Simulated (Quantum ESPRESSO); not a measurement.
CuO: zone-centre phonons under several settings

```
CELL_PARAMETERS angstrom
2.83633 0.00000 0.00000
-1.41816 2.45633 0.00000
0.00000 0.00000 2.76811
ATOMIC_POSITIONS crystal
Cu 0.00000 0.00000 0.00000
O 0.66667 0.33333 0.50000
```

Measurements of this composition are mostly on another form, of space group No. 15.

All runs used Quantum ESPRESSO 7.5; k mesh 8 × 8 × 7; relaxed cell; no spin polarisation; cutoff 762 eV; occupations cold, width 0.2 eV.

| level | potentials | volume (Å³/atom) | pressure (GPa) | lowest optical mode without the field (cm⁻¹) | highest optical mode without the field (cm⁻¹) |
| --- | --- | --- | --- | --- | --- |
| LDA | GBRV 1.5 LDA | 8.91 | -0.3 | 194i | 334 |
| PBE | GBRV 1.5 PBE | 9.71 | 0.0 | 211i | 282 |
| PBEsol | GBRV 1.5 PBEsol | ? | -0.2 | ? | ? |
| AM05 | GBRV 1.5 PBE | 9.25 | -0.2 | 202i | 310 |
| BLYP | GBRV 1.5 PBE | 10.17 | 0.2 | 222i | 249 |
| RPBE | GBRV 1.5 PBE | 10.02 | 0.2 | 218i | 261 |
| vdW-DF-cx | GBRV 1.5 PBE | 9.30 | -0.2 | 197i | 323 |

Task: What stands in the row left open?

Result: Volume 9.23 Å³/atom; lowest optical mode without the field 198i cm⁻¹; highest optical mode without the field 314 cm⁻¹.

Values marked i are imaginary: the cell is unstable against those modes at that level, or the meshes are too thin.

Caveats: the mesh is thin for the phonons of a metal; some modes are imaginary; an odd number of electrons without spin polarisation forces a metal; a magnetic or distorted state may lie lower; the run has no spin polarisation; the potentials were made for another functional, which shifts forces and pressure (some runs).

For the row left open. Caveat: the k mesh is coarse; the mesh is thin for the phonons of a metal; some modes are imaginary; an odd number of electrons without spin polarisation forces a metal; a magnetic or distorted state may lie lower; the run has no spin polarisation.

Wall times: LDA phonon run, 4.5 min; PBEsol phonon run, 4.9 min; PBE phonon run, 5 min; AM05 phonon run, 5 min; RPBE phonon run, 6.7 min; BLYP phonon run, 6.9 min; vdW-DF-cx phonon run, 9.7 min. They ran on one thread of Arm Neoverse V1. The times give a sense of scale, and aren't a controlled comparison. The hosts were shared with other jobs.
